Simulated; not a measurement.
Computed with DFT PBE, scalar-relativistic, plane waves, PAW. All cells share a 420 eV cutoff and Γ-centred k meshes spaced at most about 0.3 Å⁻¹ (about 0.25 or finer for metals, 2π included). Spin is collinear in cells that carry moments; the others ran without spin or lost their moments.

Temperature and zero-point effects are left out.

**Question.** Which of these relaxed structures of CaTaO6 is the lowest in energy?
A. (no moments) Space group C2/m (No. 12), monoclinic, a = 8.058 Å, b = 5.804 Å, c = 5.836 Å, β = 120.3°. Ca is surrounded by 2 O at 2.23 Å, 4 O at 2.55 Å, 8 O at 3.45–3.54 Å and 2 Ta at 3.59 Å; Ta has 2 O at 1.87 Å, 4 O at 2.09 Å, 4 O at 2.99 Å and 2 Ca at 3.59 Å; O on a site of symmetry 1 has 1 O at 1.40 Å, 1 Ta at 2.09 Å and 1 Ca at 2.55 Å; around O on a site of symmetry m lie 1 Ta at 1.87 Å and 1 Ca at 2.23 Å.
B. (parallel moments up to 0.3 μB) Space group Cm (No. 8), monoclinic, a = 12.281 Å, b = 4.283 Å, c = 5.772 Å, β = 114.7°. Ca has 1 O at 2.19 Å, 4 O at 2.38–2.43 Å, 2 O at 2.73 Å and 2 Ta at 3.64 Å; around Ta lie 4 O at 1.83–2.00 Å, 2 O at 2.19 Å, 4 O at 3.19–3.24 Å and 2 Ca at 3.64 Å; around O on a site of symmetry m lie 1 Ta at 1.92 Å and 2 Ca at 2.38 Å; around O on a site of symmetry 1 lie 1 O at 1.44 Å, 1 Ta at 2.00 Å and 1 Ca at 2.43 Å; 2 more sites not described.

**Answer.** A. The other, B, lies 48 meV/atom higher. Counting O atoms around Ca and Ta (those within 1.25 times the shortest such distance or 1.15 times the sum of covalent radii; a plus sign parts nearer from farther groups): A has Ca 2+4, Ta 2+4; B has Ca 5+2, Ta 4+2. A and B both hold O–O pairs. Both come from invented guesses. The lowest form computed isn't among them: it has space group C2 (No. 5), 13.4 Å³/atom and lies 61 meV/atom below the best shown.

Spin–orbit coupling, which can matter for Ta, is left out. In C2/m an odd number of electrons in the primitive cell allows no gap without spin; a larger cell or a magnetic state could open one. A magnetic state wasn't ruled out in cells without spin, among them C2/m. Another magnetic order may lie lower. Cells relaxed within their symmetry can be saddle points. Some types were kept out of the candidates beforehand, so the set may lack a known form.
